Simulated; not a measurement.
# ZrGeTe (P4/nmm): equation of state with a fit in Python

Wanted for ZrGeTe (P4/nmm): an equation of state with a fit.

All numbers are computed with an electronic-structure code through its Python package. Level of theory: DFT LDA, plane waves, PAW.

## 1. The structure

The structure is tetragonal, space group P4/nmm (No. 129). The conventional cell has a = 3.866 Å, b = 3.866 Å, c = 8.599 Å, α = 90.00°, β = 90.00°, γ = 90.00°. Zr (site symmetry 4mm) is surrounded by 4 Ge at 2.88 Å and 5 Te at 2.93 to 3.26 Å. Ge (site symmetry -4m2) has 4 Ge at 2.73 Å and 4 Zr at 2.88 Å as nearest neighbours. Te (site symmetry 4mm) has 5 Zr at 2.93 to 3.26 Å as nearest neighbours.

No structure file is read: the coordinates are typed or built in the script.

## 2. Script

The input, eos.py:

```python
import dft as az
import numpy as np

vectors0 = np.array([
    [3.866, 0.0, 0.0],
    [0.0, 3.866, 0.0],
    [0.0, 0.0, 8.599],
])
sites = [
    ("Zr", (0.0, 0.5, 0.249)),
    ("Zr", (0.5, 0.0, 0.751)),
    ("Ge", (0.0, 0.0, 0.0)),
    ("Ge", (0.5, 0.5, 0.0)),
    ("Te", (0.0, 0.5, 0.628)),
    ("Te", (0.5, 0.0, 0.372)),
]


def on_lattice(cell):
    crystal = az.Crystal(lattice=az.Lattice.of(cell))
    for symbol, position in sites:
        crystal = crystal.atom(symbol, position)
    return crystal

volumes, energies, pressures = [], [], []
for scale in np.linspace(0.9, 1.1, 9):
    cell = vectors0 * scale ** (1 / 3)
    calc = on_lattice(cell).calculation()
    calc = calc.functional("LDA")
    calc = calc.pseudopotentials("paw")
    calc = calc.basis(420)
    calc = calc.occupations("fermi_dirac")
    calc = calc.kpoints(7, 7, 3)
    calc = calc.stress()
    r = calc.run(threads=1).report
    volumes.append(abs(np.linalg.det(cell)) / len(sites))
    energies.append(r["free_energy_ev"] / len(sites))
    pressures.append(np.trace(r["stress_gpa"]) / 3)
    print(f"V = {volumes[-1]:8.4f} A^3/atom  F = {energies[-1]:.5f} eV/atom  P = {pressures[-1]:8.3f} GPa")

x = np.array(volumes) ** (-2 / 3)
poly = np.polynomial.Polynomial.fit(x, energies, 3).convert()
roots = poly.deriv().roots()
x0 = min((r.real for r in roots if abs(r.imag) < 1e-9 and poly.deriv(2)(r.real) > 0), key=lambda r: abs(r - x.mean()))
v0 = x0 ** -1.5
b0 = 4 / 9 * poly.deriv(2)(x0) * v0 ** (-7 / 3) * 160.21766
b1 = 4 + 2 / 3 * x0 * poly.deriv(3)(x0) / poly.deriv(2)(x0)
print(f"V0 = {v0:.4f} A^3/atom, B0 = {b0:.1f} GPa, dB/dP = {b1:.2f}")
```

## 3. What the engine is handed

The package turns the script's settings into the engine's input (first run):

```yaml
crystal:
  lattice:
    - [3.7325819608853648, 0.0, 0.0]
    - [0.0, 3.7325819608853648, 0.0]
    - [0.0, 0.0, 8.30224321822381]
  atoms:
    - { symbol: Zr, position: [0.0, 0.5, 0.249] }
    - { symbol: Zr, position: [0.5, 0.0, 0.751] }
    - { symbol: Ge, position: [0.0, 0.0, 0.0] }
    - { symbol: Ge, position: [0.5, 0.5, 0.0] }
    - { symbol: Te, position: [0.0, 0.5, 0.628] }
    - { symbol: Te, position: [0.5, 0.0, 0.372] }
basis:
  ecutwfc: 420.0
kpoints:
  mp_grid:
    grid: [7, 7, 3]
hamiltonian:
  xc: lda
  pseudopotentials:
    kind: paw
scf:
  occupations:
    method: fermi_dirac
output:
  stress: true
```

## 4. Running it

On the command line:

```bash
$ python eos.py
```

The log of the run:

```text
V =  19.2780 A^3/atom  F = -5040.98088 eV/atom  P =    8.842 GPa
V =  19.8135 A^3/atom  F = -5041.00401 eV/atom  P =    5.089 GPa
V =  20.3490 A^3/atom  F = -5041.01544 eV/atom  P =    1.824 GPa
V =  20.8845 A^3/atom  F = -5041.01668 eV/atom  P =   -1.019 GPa
V =  21.4200 A^3/atom  F = -5041.00904 eV/atom  P =   -3.495 GPa
V =  21.9555 A^3/atom  F = -5040.99367 eV/atom  P =   -5.651 GPa
V =  22.4910 A^3/atom  F = -5040.97158 eV/atom  P =   -7.526 GPa
V =  23.0265 A^3/atom  F = -5040.94363 eV/atom  P =   -9.156 GPa
V =  23.5621 A^3/atom  F = -5040.91061 eV/atom  P =  -10.570 GPa
V0 = 20.6835 A^3/atom, B0 = 107.8 GPa, dB/dP = 4.37
```

Wall time 60 s (1 thread of Arm Neoverse V2, shared host); peak memory 0.53 GiB.

## 5. Inputs of later runs

The engine's inputs for some of the other runs:

Run 2, against run 1:

```diff
@@ -3,3 +3,3 @@
-    - [3.7325819608853648, 0.0, 0.0]
-    - [0.0, 3.7325819608853648, 0.0]
-    - [0.0, 0.0, 8.30224321822381]
+    - [3.7668277450042136, 0.0, 0.0]
+    - [0.0, 3.7668277450042136, 0.0]
+    - [0.0, 0.0, 8.37841484203084]
```

Run 5, against run 1:

```diff
@@ -3,3 +3,3 @@
-    - [3.7325819608853648, 0.0, 0.0]
-    - [0.0, 3.7325819608853648, 0.0]
-    - [0.0, 0.0, 8.30224321822381]
+    - [3.866, 0.0, 0.0]
+    - [0.0, 3.866, 0.0]
+    - [0.0, 0.0, 8.599]
```

Run 6, against run 1:

```diff
@@ -3,3 +3,3 @@
-    - [3.7325819608853648, 0.0, 0.0]
-    - [0.0, 3.7325819608853648, 0.0]
-    - [0.0, 0.0, 8.30224321822381]
+    - [3.897951862196596, 0.0, 0.0]
+    - [0.0, 3.897951862196596, 0.0]
+    - [0.0, 0.0, 8.67006933860024]
```

## 6. The runs side by side

From the records of these 9 runs:

```
run  volume (Å³/atom)  energy from run 4 (meV/atom)  pressure (GPa)  SCF cycles  CPU time (s)
  1            19.278                         35.79            8.84           8           5.9
  2            19.814                         12.66            5.09           8           6.3
  3            20.349                          1.23            1.82           8             6
  4            20.885                          0.00           -1.02           8             6
  5            21.420                          7.64           -3.49           8           6.4
  6            21.956                         23.01           -5.65           8           6.6
  7            22.491                         45.10           -7.53           8           6.7
  8            23.027                         73.04           -9.16           8             7
  9            23.562                        106.06          -10.57           8           7.1
```

Energies are free energies F = E - TS of the smeared occupations. 

## 7. Results

```
                      quantity            value
                 runs compared                9
               range of energy  106.06 meV/atom
lowest point, volume (Å³/atom)           20.885
      equilibrium volume (fit)    20.68 Å³/atom
            bulk modulus (fit)          108 GPa
```

In words: A third-order Birch-Murnaghan fit through the 9 points has its minimum at 20.68 Å³ an atom, 3.4 % below the typed cell, with a bulk modulus of 108 GPa and dB/dP = 4.4. From that minimum the energy rises by 36.4 meV an atom on the compressed side and 106.7 meV on the expanded side. Notes:
- Shape and fractional positions are held along the curve, so the bulk modulus is an upper value where they are free to relax, by a factor of two or more in layered or hydrogen-bonded cells.
- For a metal this k-point mesh is coarse: on a finer one energies can move by several to tens of meV an atom and pressures by half a GPa or more, differences at one mesh by less.
- Pressure is positive in compression.
